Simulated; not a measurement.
# Thickness series of a Mo/GaN/Mo junction, part 2 of 7

Aim: the conductance of Mo/GaN/Mo junctions as the barrier thickens. Both electrodes are Mo bcc(001); the barrier is GaN zinc blende(001) (N and N faces). In the first transport cell, after relaxation, the nearest pair of electrode and barrier is Mo–N at 2.35 Å, along the normal, at the lower face and Mo–N at 2.35 Å, along the normal, at the upper one. All share a net of side 3.217 Å, which strains the lower electrode by +2.1 % and the barrier by +0.0 %, against typed lattice constants near PBE's. The first steps treat the bulk electrodes alone.

PBE DFT, plane waves, PAW files (the session's first sound run).

So far: The starting structure; The strained electrode.

**3. Relaxation**

System of this step: Mo/GaN/Mo. The cell holds 17 atoms: 8 Mo, 5 N and 4 Ga. Cell: a = 3.217 Å, b = 3.217 Å, c = 36.610 Å, α = 90.0°, β = 90.0°, γ = 90.0°. Vacuum lies along c.

The starting distances are typed guesses, too rough for a quantity that is exponential in distance. A short slab in vacuum serves: only the barrier and the layers next to it are taken over, and later cells can add or drop layers in the barrier's middle. The dipole correction removes the field that unlike faces would set up across the vacuum.

File input.yaml:

```yaml
crystal:
  lattice:
    - [3.217, 0.0, 0.0]
    - [0.0, 3.217, 0.0]
    - [0.0, 0.0, 36.6099649578]
  atoms:
    - { symbol: Mo, position: [0.5, 0.5, 0.2185197393] }
    - { symbol: Mo, position: [0.0, 0.0, 0.260900277] }
    - { symbol: Mo, position: [0.5, 0.5, 0.3032808147] }
    - { symbol: Mo, position: [0.0, 0.0, 0.3456613524] }
    - { symbol: "N", position: [0.5, 0.5, 0.3757078166] }
    - { symbol: Ga, position: [0.5, 0.0, 0.4067808624] }
    - { symbol: "N", position: [0.0, 0.0, 0.4378539083] }
    - { symbol: Ga, position: [0.0, 0.5, 0.4689269541] }
    - { symbol: "N", position: [0.5, 0.5, 0.5] }
    - { symbol: Ga, position: [0.5, 0.0, 0.5310730459] }
    - { symbol: "N", position: [0.0, 0.0, 0.5621460917] }
    - { symbol: Ga, position: [0.0, 0.5, 0.5932191376] }
    - { symbol: "N", position: [0.5, 0.5, 0.6242921834] }
    - { symbol: Mo, position: [0.0, 0.0, 0.6543386476] }
    - { symbol: Mo, position: [0.5, 0.5, 0.6967191853] }
    - { symbol: Mo, position: [0.0, 0.0, 0.739099723] }
    - { symbol: Mo, position: [0.5, 0.5, 0.7814802607] }
kpoints:
  mp_grid: { grid: [8, 8, 1] }
scf:
  occupations: { method: fermi_dirac, width: 0.1 }
  max_iter: 150
hamiltonian:
  xc: pbe
efield:
  axis: 3
  dipole_correction: true
relax:
  f_tol: 0.04
  max_steps: 60
output:
  forces: true
```

The run is started by

```
$ dft run input.yaml --threads 8 --pin off --max-ram 24576MiB --backend cpu --events-out ev --progress --plain --runs-dir out
```

Numbers of over 12 decimals in the logs are rounded to 6 here.

The log of the run:

```text
[...]
Crystal: 17 atoms, lattice volume = 378.880 Å³
Basis set: ecut = 420 eV, 7411 PW (Γ), exchange–correlation on 48×48×500 points (8 copies of the dense FFT grid, shifted against one another)
Bands: 114, of which v1, the nominal top of the filled ones, is band 95 counted from 1 (94 counted from 0)
Symmetry: 4 space group operations
k-points: 25 of 64
[...]
SCF iter   1: F=—  HF=-56694.900412 eV  |F-HF|=—  |Δ(HF+E_count)|=         —  Δρ=1.41e-2  dr2=1.40e1  ethr=1.77e-3  p=0.000 e·Å  D=3.34e-14 V/Å  ΔV_dip=-0.00 eV  dr2_dipole=1.26e-7  V_vac-E_F(+/−)=3.69/3.69 eV  ⟨swp⟩=7.3  Hψ=11439  notcnv=0
efield: sawtooth ramp at fractional position 0.9500 (placed from the atoms, in the widest stretch of the axis that holds none; the zero of the levels goes with the place), width 0.1000; the density the first Hamiltonian is built on has a dipole p = 0.000 e·Å; the dipole correction subtracts the counter field D = 3.34e-14 V/Å, which shifts the + side's vacuum level by -0.00 eV against the − side's; the planar-averaged density in the ramp window peaks in size at 1.1e-4 e/Å³
[...]
SCF iter   2: F=—  HF=-56694.732687 eV  |F-HF|=—  |Δ(HF+E_count)|=   1.68e-1  Δρ=4.79e-3  dr2=3.57e-1  ethr=1.77e-3  p=-0.000 e·Å  D=-9.60e-6 V/Å  ΔV_dip=0.00 eV  dr2_dipole=1.59e-6  V_vac-E_F(+/−)=3.82/3.82 eV  ⟨swp⟩=2.0  Hψ=3534  notcnv=0
[...]
SCF iter   7: F=-56694.724743 eV  HF=-56694.724746 eV  |F-HF|=3.21e-6  |Δ(HF+E_count)|=   1.48e-5  Δρ=2.96e-5  dr2=5.59e-6  ethr=2.12e-8  p=-0.000 e·Å  D=-6.27e-7 V/Å  ΔV_dip=0.00 eV  dr2_dipole=2.25e-10  V_vac-E_F(+/−)=3.84/3.84 eV  ⟨swp⟩=3.1  Hψ=10855  notcnv=0
WARN: efield: at this solve's end the planar-averaged density reaches 1.41e-5 e/Å³ inside the ramp window [0.9227, 0.0773] (bound 1e-5 e/Å³); by the running means of the window's planes the mean density over a ramp is at most 1.31e-5 e/Å³, which is held to the bound (the quickstart, § The vacuum guard, A window that rings); the window's nearer edge stands 5.17 Å from this solve's nearest atom along the axis. Its work [...]
SCF 1 converged in 7 iterations: F = -56694.724743 eV  dr2 = 5.59e-6
[...]
relax step   1: F+E_penalty+E_count = -56694.72474296 eV  Δ(F+E_penalty+E_count) = +0.000e0 eV  max|allowed force component| = 1.963e0 eV/Å  Δτ_max = 0.0000 Å  (7 SCF iters, dr2 threshold 4.00e-5 eV, accepted)
[...]
SCF iter   1: F=—  HF=-56695.608710 eV  |F-HF|=—  |Δ(HF+E_count)|=         —  Δρ=1.35e-2  dr2=1.68e0  ethr=7.95e-4  p=-0.000 e·Å  D=-6.27e-7 V/Å  ΔV_dip=0.00 eV  dr2_dipole=2.51e-10  V_vac-E_F(+/−)=3.91/3.91 eV  ⟨swp⟩=1.3  Hψ=9673  notcnv=0
efield: sawtooth ramp at fractional position 0.9500 (handed on by an earlier solve), width 0.1000; the density the first Hamiltonian is built on has a dipole p = -0.000 e·Å; the dipole correction subtracts the counter field D = -6.27e-7 V/Å, which shifts the + side's vacuum level by +0.00 eV against the − side's; the planar-averaged density in the ramp window peaks in size at 1.1e-5 e/Å³
eigensolver tolerance schedule calibrated: the retry pair's looser diagonalisation under-reported the residual by θ = 0.11 (0.18/decade); ethr = c·dr2/N_el runs at the constant in force after the calibration composes with the one it found (an armed cap, an earlier calibration), c = 3.1e-2
[...]
SCF iter   2: F=—  HF=-56695.551666 eV  |F-HF|=—  |Δ(HF+E_count)|=   5.70e-2  Δρ=5.59e-3  dr2=3.24e-1  ethr=2.76e-4  p=0.000 e·Å  D=4.21e-7 V/Å  ΔV_dip=-0.00 eV  dr2_dipole=1.03e-10  V_vac-E_F(+/−)=3.83/3.83 eV  ⟨swp⟩=3.3  Hψ=5489  notcnv=0
[...]
SCF iter   7: F=-56695.522277 eV  HF=-56695.522276 eV  |F-HF|=5.14e-7  |Δ(HF+E_count)|=   1.45e-6  Δρ=3.09e-5  dr2=4.84e-6  ethr=1.64e-8  p=0.000 e·Å  D=4.80e-8 V/Å  ΔV_dip=-0.00 eV  dr2_dipole=1.02e-11  V_vac-E_F(+/−)=3.88/3.88 eV  ⟨swp⟩=3.0  Hψ=11350  notcnv=0
SCF 2 converged in 7 iterations: F = -56695.522277 eV  dr2 = 4.84e-6
[...]
relax step   2: F+E_penalty+E_count = -56695.52227662 eV  Δ(F+E_penalty+E_count) = -7.975e-1 eV  max|allowed force component| = 1.051e0 eV/Å  Δτ_max = 0.1949 Å  (7 SCF iters, dr2 threshold 1.00e-4 eV, accepted)
SCF iter   1: F=—  HF=-56696.120107 eV  |F-HF|=—  |Δ(HF+E_count)|=         —  Δρ=2.45e-2  dr2=2.17e1  ethr=3.10e-3  p=0.000 e·Å  D=4.80e-8 V/Å  ΔV_dip=-0.00 eV  dr2_dipole=5.33e-11  V_vac-E_F(+/−)=3.90/3.90 eV  ⟨swp⟩=5.2  Hψ=6411  notcnv=0
[...]
SCF iter   7: F=-56695.703866 eV  HF=-56695.703876 eV  |F-HF|=9.82e-6  |Δ(HF+E_count)|=   2.24e-5  Δρ=5.93e-5  dr2=2.08e-5  ethr=3.66e-8  p=-0.000 e·Å  D=-1.36e-8 V/Å  ΔV_dip=0.00 eV  dr2_dipole=7.54e-12  V_vac-E_F(+/−)=3.86/3.86 eV  ⟨swp⟩=3.1  Hψ=11557  notcnv=0
SCF 3 converged in 7 iterations: F = -56695.703866 eV  dr2 = 2.08e-5
relax step   3: F+E_penalty+E_count = -56695.70386599 eV  Δ(F+E_penalty+E_count) = -1.816e-1 eV  max|allowed force component| = 3.272e-1 eV/Å  Δτ_max = 0.1535 Å  (7 SCF iters, dr2 threshold 6.91e-5 eV, accepted)
[...]
relax step   4: F+E_penalty+E_count = -56695.73798560 eV  Δ(F+E_penalty+E_count) = -3.412e-2 eV  max|allowed force component| = 1.469e-1 eV/Å  Δτ_max = 0.0790 Å  (7 SCF iters, dr2 threshold 1.04e-5 eV, accepted)
[...]
relax step   5: F+E_penalty+E_count = -56695.74122818 eV  Δ(F+E_penalty+E_count) = -3.243e-3 eV  max|allowed force component| = 7.752e-2 eV/Å  Δτ_max = 0.0175 Å  (6 SCF iters, dr2 threshold 2.09e-6 eV, accepted)
SCF iter   1: F=—  HF=-56695.744191 eV  |F-HF|=—  |Δ(HF+E_count)|=         —  Δρ=1.25e-3  dr2=5.49e-2  ethr=4.10e-4  p=-0.000 e·Å  D=-2.87e-9 V/Å  ΔV_dip=0.00 eV  dr2_dipole=1.69e-11  V_vac-E_F(+/−)=3.85/3.85 eV  ⟨swp⟩=2.1  Hψ=3943  notcnv=0
[...]
SCF iter   7: F=-56695.743189 eV  HF=-56695.743189 eV  |F-HF|=2.07e-8  |Δ(HF+E_count)|=   8.37e-9  Δρ=1.59e-6  dr2=1.63e-8  ethr=5.29e-11  p=-0.000 e·Å  D=-4.83e-9 V/Å  ΔV_dip=0.00 eV  dr2_dipole=1.07e-12  V_vac-E_F(+/−)=3.86/3.86 eV  ⟨swp⟩=4.1  Hψ=9001  notcnv=0
SCF 6 converged in 7 iterations: F = -56695.743189 eV  dr2 = 1.63e-8
relax step   6: F+E_penalty+E_count = -56695.74318873 eV  Δ(F+E_penalty+E_count) = -1.961e-3 eV  max|allowed force component| = 3.250e-2 eV/Å  Δτ_max = 0.0146 Å  (7 SCF iters, accepted)
SCF converged after 7 iterations
Free energy (F): -56695.743189 eV
[...]
Internal energy: -56695.413802 eV  (E = F + TS)
E sigma→0 (E₀):  -56695.578495 eV
Entropy (-TS):   -0.329387 eV (-19.376 meV/atom)
Fermi energy:    8.488436 eV
Dipole field:    D = 0.000001 V/Å  (p = 0.000002 e·Å, saw-weighted, corrected)
Work function:   Φ+ = 3.8617 eV   Φ− = 3.8618 eV
Levels:          The Fermi level and band energies are counted from a zero that moves with the ramp; work functions are not
[...]
--- Forces (eV/Å), atoms counted from 1 ---
  atom   1  Mo     0.00000000     0.00000000     0.00459109
  atom   2  Mo    -0.00000000     0.00000000    -0.01488455
  atom   3  Mo    -0.00000000     0.00000000    -0.00381223
  atom   4  Mo     0.00000000     0.00000000     0.03250047
  atom   5  N     -0.00000000     0.00000000    -0.01506940
  atom   6  Ga    -0.00000000     0.00000000    -0.00698000
  atom   7  N      0.00000000     0.00000000     0.00914486
  atom   8  Ga     0.00000000     0.00000000     0.00735958
  atom   9  N     -0.00000000     0.00000000    -0.00000086
  atom  10  Ga    -0.00000000     0.00000000    -0.00736073
  atom  11  N     -0.00000000     0.00000000    -0.00914565
  atom  12  Ga     0.00000000     0.00000000     0.00697859
  atom  13  N      0.00000000     0.00000000     0.01506773
  atom  14  Mo    -0.00000000     0.00000000    -0.03250427
  atom  15  Mo     0.00000000     0.00000000     0.00381053
  atom  16  Mo     0.00000000     0.00000000     0.01489078
  atom  17  Mo    -0.00000000     0.00000000    -0.00458602
  max |Σ_I F_I| component: 7.42e-8 eV/Å
--- Relaxed structure (6 steps of the walk, 6 accepted, 0 SCFs on fresh bases) ---
  F+E_penalty+E_count = -56695.74318873 eV   max|allowed force component| = 3.250e-2 eV/Å
  atoms:
    - { symbol: Mo, position: [0.500000, 0.500000, 0.225053] }
    - { symbol: Mo, position: [-2.368825514392689e-19, 0.0, 0.260775] }
    - { symbol: Mo, position: [0.500000, 0.500000, 0.305734] }
    - { symbol: Mo, position: [-4.585480272393805e-18, 0.0, 0.343242] }
    - { symbol: N, position: [0.500000, 0.500000, 0.369994] }
    - { symbol: Ga, position: [0.500000, 0.0, 0.405635] }
    - { symbol: N, position: [-4.2109259224547756e-19, 0.0, 0.437632] }
    - { symbol: Ga, position: [0, 0.500000, 0.468950] }
    - { symbol: N, position: [0.500000, 0.500000, 0.500000] }
    - { symbol: Ga, position: [0.500000, 0.0, 0.531050] }
    - { symbol: N, position: [4.211322035531558e-19, 0.0, 0.562368] }
    - { symbol: Ga, position: [2.1708459142280924e-18, 0.500000, 0.594365] }
    - { symbol: N, position: [0.500000, 0.500000, 0.630006] }
    - { symbol: Mo, position: [4.5854798928208774e-18, 0.0, 0.656758] }
    - { symbol: Mo, position: [0.500000, 0.500000, 0.694266] }
    - { symbol: Mo, position: [2.3681466706684656e-19, 0.0, 0.739225] }
    - { symbol: Mo, position: [0.500000, 0.500000, 0.774947] }
```

Run time: 67 s. Hardware: 8 threads of Arm Neoverse V2, shared host; peak memory 2.2 GiB; 8.6 min of CPU time.

This run has no spin polarisation although its electron count is odd.

The steps of the relaxation:

```
step  energy less that of the first step (eV)  largest force component (eV/Å)
   1                                   0.0000                          1.9633
   2                                  -0.7975                          1.0515
   3                                  -0.9791                          0.3272
   4                                  -1.0132                          0.1469
   5                                  -1.0165                          0.0775
   6                                  -1.0184                          0.0325
```

The run keeps the 4 symmetry operations that it works with, so distortions that break them were not tested.

The atoms that moved most (Å):

```
atom     dx     dy      dz  length
Mo17  0.000  0.000  -0.239   0.239
 Mo1  0.000  0.000   0.239   0.239
 N13  0.000  0.000   0.209   0.209
  N5  0.000  0.000  -0.209   0.209
Mo15  0.000  0.000  -0.090   0.090
 Mo3  0.000  0.000   0.090   0.090
 Mo4  0.000  0.000  -0.089   0.089
Mo14  0.000  0.000   0.089   0.089
```

Numbers from this step:

* free energy: -56695.7432 eV
* Fermi energy: 8.488 eV

The largest force component on a free atom ends at 0.033 eV/Å. At one or more of this run's solves the program warned of density in the dipole ramp over its bound, where dipole, forces and levels can be off.

(Part 2 of 7 ends here.)

[Logs are printed without paths, hosts, clocks, repeated set-up lines and the standing remarks that a program may print on its own settings, such as how far it seeks lower states.]

[Hosts, paths, dates, database ids (printed as entryN), source tags and the programs' standing remarks are cut or masked in the printed files.]
